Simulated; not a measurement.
A simulated pattern of a form of Ge2Pt3. Kinematic powder pattern with Cu Kα radiation (1.5418 Å), neutral-atom form factors and the Lorentz–polarisation factor, no thermal motion; peaks from 8° to 90° over 1 % of the strongest.

```tsv
2θ (°)	d (Å)	I (%)
13.69	6.468	5.6
24.55	3.627	28
28.21	3.163	60
34.99	2.564	36
37.25	2.414	91
37.73	2.384	100
41.90	2.156	26
45.12	2.009	49
49.16	1.853	38
50.32	1.813	59
55.70	1.650	3.5
56.76	1.622	5.8
58.69	1.573	16
62.93	1.477	5.4
64.25	1.450	38
67.49	1.388	26
68.61	1.368	15
73.00	1.296	24
73.16	1.294	2.0
73.92	1.282	19
78.50	1.218	18
79.24	1.209	1.1
80.89	1.188	3.4
84.47	1.147	5.9
84.63	1.145	4.9
85.81	1.132	8.9
86.11	1.129	20
88.78	1.102	13
```

The cell is a computed one, relaxed with DFT PBE, scalar-relativistic, plane waves, PAW, from a structure search; it needn't be the ground state.

Task: Which cell and structure give it?

Result: Space group P-4m2 (No. 115), tetragonal, a = 3.627 Å, c = 6.468 Å. Ge is surrounded by 3 Pt at 2.45–2.48 Å and 4 Pt at 2.66 Å; Pt on a site of symmetry -4m2 has 4 Ge at 2.45 Å and 4 Pt at 2.97 Å; Pt on a site of symmetry 2mm is surrounded by 1 Ge at 2.48 Å, 4 Ge at 2.66 Å and 6 Pt at 2.97–3.12 Å.

```cif
data_structure
_symmetry_space_group_name_H-M 'P-4m2'
_symmetry_Int_Tables_number 115
_cell_length_a 3.6267
_cell_length_b 3.6267
_cell_length_c 6.4682
_cell_angle_alpha 90.000
_cell_angle_beta 90.000
_cell_angle_gamma 90.000
_cell_volume 85.07
loop_
_atom_site_label
_atom_site_type_symbol
_atom_site_symmetry_multiplicity
_atom_site_Wyckoff_symbol
_atom_site_fract_x
_atom_site_fract_y
_atom_site_fract_z
_atom_site_occupancy
Ge1 Ge 2 g 0.50000 0.00000 0.25395 1
Pt1 Pt 1 a 0.00000 0.00000 0.00000 1
Pt2 Pt 2 g 0.50000 0.00000 0.63713 1
```

This is the computed cell; others can give like lines.

Timing: one of the runs behind this, the PBE cell relaxation (5 atoms in its input), needed 3.3 min of wall time on one thread of Intel Xeon at 2.5 GHz (Skylake/Cascade Lake), with a peak memory of 0.49 GiB. The command was `dft run input.yaml --threads 1 --pin off --max-ram 2560MiB --backend cpu --events-out ev --progress --plain --runs-dir out`. The host was shared with other jobs. The program was a development build.
